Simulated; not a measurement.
This run works on a generated trial structure, not on a known crystal.

Input and command of a plane-wave DFT calculation:

```yaml
crystal:
  lattice:
    - [5.59428222, 0.0, 0.0]
    - [-2.79714111, 4.84479052, 0.0]
    - [0.0, 0.0, 4.99803628]
  atoms:
    - { symbol: In, position: [0.83041187, 0.16958813, 0.64944114] }
    - { symbol: In, position: [0.83041187, 0.66082374, 0.64944114] }
    - { symbol: In, position: [0.33917626, 0.16958813, 0.64944114] }
    - { symbol: Au, position: [0.0, 0.0, 0.06826804] }
    - { symbol: F, position: [0.33333333, 0.66666667, 0.57220528] }
    - { symbol: F, position: [0.66666667, 0.33333333, 0.92900104] }
    - { symbol: F, position: [0.0, 0.0, 0.42184209] }
basis:
  ecutwfc: 420
kpoints:
  mp_grid: { grid: [4, 4, 3] }
hamiltonian:
  xc: pbe
scf:
  occupations: { method: gaussian, width: 0.2 }
  lower_state_search: "off"
output:
  forces: true
  stress: true
  eigenvalues: true
relax:
  adjacent_minimum: "off"
  f_tol: 0.08
  max_steps: 16
  cell: { stress_tol: 0.8 }
```

```bash
dft run input.yaml --threads 1 --pin off --max-ram 2560MiB --backend cpu --events-out ev --progress --plain --runs-dir out
```

Processor: Arm Neoverse V1, 1 thread, on a host shared with other jobs.

Problem. Estimate time, memory and problem size.

Solution. About 96 s, peak memory 0.44 GiB. It solves 48 bands at 9 k points (after reduction by symmetry) with about 4087 plane waves (on the last cell), in 92 SCF iterations over 12 ionic steps.
